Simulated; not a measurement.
Level of theory: DFT PBE, scalar-relativistic, plane waves, PAW. All cells share a 420 eV cutoff and Γ-centred k meshes spaced about 0.3 Å⁻¹ or finer (0.25 for metals, 2π included). No spin polarisation.

Temperature and zero-point effects are left out.

Two forms of ZrMo3C were relaxed alike.

1.

```yaml
crystal:
  lattice:
    - [3.28298, 0.00000, 0.00000]
    - [0.00000, 3.28298, 0.00000]
    - [0.00000, 0.00000, 7.00930]
  atoms:
    - { symbol: Zr, position: [0.00000, 0.00000, 0.00000] }
    - { symbol: Mo, position: [0.50000, 0.50000, 0.70856] }
    - { symbol: Mo, position: [0.50000, 0.50000, 0.29144] }
    - { symbol: Mo, position: [0.00000, 0.00000, 0.50000] }
    - { symbol: C, position: [0.50000, 0.50000, 0.00000] }
```

2.

```yaml
crystal:
  lattice:
    - [3.26152, 0.00000, 0.00000]
    - [0.00000, 3.26152, 0.00000]
    - [0.00000, 0.00000, 14.02155]
  atoms:
    - { symbol: Zr, position: [0.00000, 0.50000, 0.91905] }
    - { symbol: Zr, position: [0.50000, 0.00000, 0.08095] }
    - { symbol: Mo, position: [0.50000, 0.00000, 0.55182] }
    - { symbol: Mo, position: [0.00000, 0.50000, 0.44818] }
    - { symbol: Mo, position: [0.50000, 0.00000, 0.76778] }
    - { symbol: Mo, position: [0.00000, 0.50000, 0.23222] }
    - { symbol: Mo, position: [0.50000, 0.00000, 0.32937] }
    - { symbol: Mo, position: [0.00000, 0.50000, 0.67063] }
    - { symbol: C, position: [0.50000, 0.00000, 0.91562] }
    - { symbol: C, position: [0.00000, 0.50000, 0.08438] }
```

Problem. Which form is favoured at zero pressure, and by what margin per atom?

Solution. Cell 2 is lower, by 37 meV/atom. Cell 1 has space group P4/mmm (No. 123), 15.1 Å³/atom and no gap on its mesh; cell 2 has space group P4/nmm (No. 129), 14.9 Å³/atom and no gap. In cell 1, around Zr lie 4 C at 2.32 Å, 8 Mo at 3.09 Å, 4 Zr at 3.28 Å and 2 Mo at 3.50 Å; Mo on a site of symmetry 4mm is surrounded by 1 C at 2.04 Å, 4 Mo at 2.74 Å, 1 Mo at 2.92 Å, 4 Zr at 3.09 Å and 4 Mo at 3.28 Å; C has 2 Mo at 2.04 Å and 4 Zr at 2.32 Å; 1 more site not described. In cell 2, Zr has 5 C at 2.31–2.32 Å, 4 Mo at 3.13 Å, 8 Zr at 3.24–3.26 Å and 1 Mo at 3.48 Å; Mo on its first site is surrounded by 8 Mo at 2.73–2.84 Å and 6 Mo at 3.03–3.26 Å; around C lie 1 Mo at 2.07 Å and 5 Zr at 2.31–2.32 Å; 2 more sites not described. Both come from trial cells of a structure search.

Trial moments fell under 0.15 μB along the way in P4/mmm and P4/nmm; another start might hold them. With atoms moved at random, cell 2 came back. Cell 1 had no clear such test and can be a saddle point.

Wall time of the runs, where recorded: PBE single point (2 runs, 5 to 10 atoms), 35 to 91 s each on one thread; PBE cell relaxation (2 runs, 5 to 10 atoms), 2 to 8 min each on one thread; PBE phonon run, 43 min on 3 threads. They ran on Intel Xeon at 2.5 GHz (Skylake/Cascade Lake). Launch command of the longest: `dft run input.yaml --threads 3 --pin off --max-ram 7680MiB --backend cpu --events-out ev --progress --plain --runs-dir out`. The times give a sense of scale, and aren't a controlled comparison. The hosts were shared with other jobs. The program was a development build.
